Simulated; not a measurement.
Structure search: one As3Se candidate

The calculation used DFT PBE, scalar-relativistic, plane waves, PAW. Cutoff 420 eV, Gaussian smearing, Γ-centred meshes. Cell and atoms relax first on a coarse mesh, the cell is then made exact in the group found at 0.06 to 0.08 Å, and last on a converged mesh; the steps can't lower the symmetry of their start. No spin polarisation.

The guess for As3Se was proposed by analogy with related compounds (R-3m, No. 166). Its size is a guess.

```
As Se
1.0
     1.90000    1.09697   15.23333
    -1.90000    1.09697   15.23333
     0.00000   -2.19393   15.23333
As Se
6 2
Direct
  0.44420 0.44420 0.44420
  0.55580 0.55580 0.55580
  0.69450 0.69450 0.69450
  0.05510 0.05510 0.05510
  0.30550 0.30550 0.30550
  0.94490 0.94490 0.94490
  0.80500 0.80500 0.80500
  0.19500 0.19500 0.19500
```

The zero of energy is the elements' standard structures at the same level; no fitted shifts are applied.

Question: What does it relax into?

Answer: The symmetry stays R-3m (No. 166). The volume per atom grows by 2.9 %, from 23.8 to 24.5 Å³. The shortest distance goes from 2.52 Å (As–As) to 2.59 Å (As–Se and As–As). The ratio c/a of the conventional cell changes by a factor of 0.90. Conventional cell: a = 3.978 Å, c = 42.904 Å. Around As on its first site lie 3 Se at 2.59 Å and 3 As at 2.97 Å; As on its second site is surrounded by 3 As at 2.59 Å and 3 As at 3.06 Å; As on its third site is surrounded by 3 As at 2.59 Å and 3 As at 2.97 Å; Se is surrounded by 3 As at 2.59 Å.

```cif
data_structure
_symmetry_space_group_name_H-M 'P 1'
_symmetry_Int_Tables_number 1
_cell_length_a 14.4845
_cell_length_b 14.4845
_cell_length_c 14.4845
_cell_angle_alpha 15.786
_cell_angle_beta 15.786
_cell_angle_gamma 15.786
_cell_volume 196.01
loop_
_atom_site_label
_atom_site_type_symbol
_atom_site_fract_x
_atom_site_fract_y
_atom_site_fract_z
_atom_site_occupancy
As1 As 0.42896 0.42896 0.42896 1
As2 As 0.57104 0.57104 0.57104 1
As3 As 0.69027 0.69027 0.69027 1
As4 As 0.05164 0.05164 0.05164 1
As5 As 0.30973 0.30973 0.30973 1
As6 As 0.94836 0.94836 0.94836 1
Se1 Se 0.79034 0.79034 0.79034 1
Se2 Se 0.20966 0.20966 0.20966 1
```

Question: Give its energy and gap.

Answer:

- Energy over the elements: +0.09 eV/atom
- Gap on the 12×12×12 mesh of the 8-atom cell: 0 eV (a metal)

The separate elements lie lower, so it is unstable against them.

The last run used Gaussian smearing of 0.10 eV. No dispersion correction is applied, so the spacing and binding between layers, chains or molecules are poorly described. The reference forms of As and Se are held partly by dispersion forces, which this level lacks. A structure relaxed within its symmetry needn't be a true minimum. Another cell of the same search, in P2_1/m, lies 50 meV/atom lower, so this cell isn't the stable form at this level.

Run times: 3 of the runs behind this (PBE cell relaxation; inputs of 8 atoms) took 4 to 15 min of wall time each, on 1 to 4 threads of AMD EPYC 7571. Launch command of the longest: `dft run input.yaml --threads 4 --pin off --max-ram 10240MiB --backend cpu --events-out ev --progress --plain --runs-dir out`. The hosts were shared, and the program was a development build.
